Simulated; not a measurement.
Computed properties of B₄SbAs₃ (ordering on zincblende)

All numbers come from a PAW code. Values at 0 K without nuclear motion; no magnetic order is allowed, and the phase may be a hypothetical one.

The cell is B₄SbAs₃, ordered on the zincblende lattice (P-43m) with 8 atoms a cell; cell and atoms were relaxed with r2SCAN. Space group P-43m (No. 215), cubic; a = 4.905 Å in the conventional setting, 14.76 Å³ an atom. As has 4 B at 2.10 Å; B has 3 As at 2.10 Å and 1 Sb at 2.20 Å; Sb has 4 B at 2.20 Å.

```xyz
8
Lattice="4.9055 0.0000 0.0000 0.0000 4.9055 0.0000 0.0000 0.0000 4.9055" Properties=species:S:1:pos:R:3 pbc="T T T"
As    2.4527    0.0000    0.0000
B     1.1799    3.7256    3.7256
As    0.0000    2.4527    0.0000
B     3.7256    1.1799    3.7256
As    0.0000    0.0000    2.4527
B     3.7256    3.7256    1.1799
Sb    2.4527    2.4527    2.4527
B     1.1799    1.1799    1.1799
```

Relaxed lattice by functional, symmetry kept:

| functional | k mesh | a (Å) | volume (Å³/atom) |
| --- | --- | --- | --- |
| PBE | 6×6×6 | 4.929 | 14.97 |
| r2SCAN | 6×6×6 | 4.905 | 14.76 |

On this one geometry the levels give:
```csv
level,k mesh,gap (eV),kind,edges,least direct gap (eV),rough cost
PBE,6×6×6,1.01,indirect,Γ → Γ–X (0.40),1.16,8 core-seconds
PBE+SOC,6×6×6,0.93,indirect,Γ → Γ–X (0.40),1.08,30 core-seconds
r2SCAN,6×6×6,1.16,indirect,Γ → Γ–X (0.40),1.31,9 core-seconds
HSE06,4×4×4,1.60,indirect,Γ → Γ–X (0.40),1.75,2.1 core-minutes
PBE0,4×4×4,2.27,indirect,Γ → Γ–X (0.40),2.42,2.2 core-minutes
```
PBE, PBE+SOC: smearing of 0.02 eV; the others have fixed occupations.
Wave cutoffs: 420 eV, 500 eV (r2SCAN).
Points off the special ones are mesh points or PBE's searched band edges, reused at the other levels.
Costs come from shared machines and give only the order; PBE's includes the band path. The runs had 4 threads of AMD EPYC 9R45 96-Core Processor (Zen 5) (shared host).

With HSE06 the valence top lies at Γ and the conduction bottom at Γ–X (0.40 of the way from Γ), 1.60 eV higher; the smallest vertical gap, at Γ, is 1.75 eV. Spin-orbit coupling changes the PBE gap by -0.081 eV, to 0.93 eV; at Γ the threefold valence level splits into a fourfold and a twofold level 0.28 eV apart, the fourfold one on top.

r2SCAN covers 26 % of the step from PBE to HSE06, while HSE06 needs about 15 times r2SCAN's rough cost (on a coarser mesh). Spin-orbit coupling moves the least or the direct gap by up to 0.09 eV, so it is at the margin where a tenth of an eV counts. All these functionals give a gap of the same kind, indirect.

r2SCAN (ground state on 4×4×4): ε∞: 9.85 in all directions. Born charges, averaged over directions: As +0.44, B -0.58, Sb +1.03 e.

Only the levels marked +SOC include spin-orbit coupling.
